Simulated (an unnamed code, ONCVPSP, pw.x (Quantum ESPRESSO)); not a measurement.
## From atom to crystal: ONCV potential for B

ONCVPSP 4.0.1.1 (patched build) input, shortened (lines: element, Z, core and valence counts, functional; n l f; lmax; l rc ep ncon nbas qcut; lloc lpopt rc5 dvloc0; l nproj debl; icmod fcfact rcfact), PBE, scalar-relativistic:

```
  B 5.00    1    2        4      upf
    1    0    2.00
    2    0    2.00
    2    1    1.00
    2
    0    1.70    0.00    4    8    4.50
    1    2.85    0.00    4    8    3.80
    2    2.95    0.05    4    9    3.30
    4    5    1.25    0.00
    0    2    3.60
    1    1    2.50
    2    2    1.20
    0    0.00    0.00
```

Atomic tests: cutoffs needed: 8.3 Ha and 21 Ha (the cutoffs (Ha) at which the residual kinetic energy of the hardest occupied pseudo-wave falls to 1 and 0.1 mHa per electron) The cutoffs count occupied waves only; projector 2 of the s channel, the hardest unoccupied one, needs 21 Ha at the loose tolerance.; ghost test: no bound ghost flagged; GHOST(+) flagged for d at 17.3 eV; largest excitation error: +310 meV (all-electron minus pseudo) for 2s1 2p0, out of 4 test configurations.

Crystal test: sc B in pw.x 7.5, no spin, 17³ k-points, Fermi–Dirac smearing 0.01 Ry, cutoffs 50/200 Ry. The reference is all-electron LAPW (unnamed code) with the same functional, mesh and smearing; V0 and B0 come from Birch–Murnaghan fits to the pressures at five volumes. Errors are pseudo minus all-electron; Δ is the rms difference of the E(V) curves that follow from these fits, minima aligned, over ±6 % about the mean V0. Mesh and smearing are coarse, so the numbers serve the comparison and aren't converged zero-temperature values; the lattice is a test structure that the element need not adopt.

All-electron: a0 = 1.886 Å (V0 = 6.71 Å³/atom), B0 = 233.9 GPa.

How far does the potential miss the all-electron equation of state?

converged, but broken (pressure over 100 GPa off). The pressure does not cross zero within the volumes sampled, so no fit is given. The largest radius (2.95 bohr) exceeds half the bond length (1.78 bohr), so the spheres overlap, which is one possible source of error among others. The generator flags a localised state at positive energy (d at 17 eV). The pseudo pressure rises with volume over part of the range, a mechanical instability. A pressure error of this size marks a broken potential; the numbers have no physical meaning.

```csv
V (Å³/atom),P all-electron (GPa),P pseudo (GPa)
6.385,12.58,-55.35
6.553,5.67,-105.66
6.721,-0.49,-141.72
6.889,-5.97,-127.20
7.057,-10.85,-78.28
```

At the middle volume, how do free energy and pressure move when the wave cutoff is lowered (ecutrho kept at four times it)?

```tsv
cutoff (Ry)	shift of F (meV/atom)	shift of P (GPa)
22	+191.5	+103.07
30	+98.8	+33.63
40	+70.5	+26.54
```

The run at the middle volume (165 k-points, 7 iterations) took about 9.1 s on one core of a shared host (Neoverse-N1, 64 threads, 124 GiB, load 58).
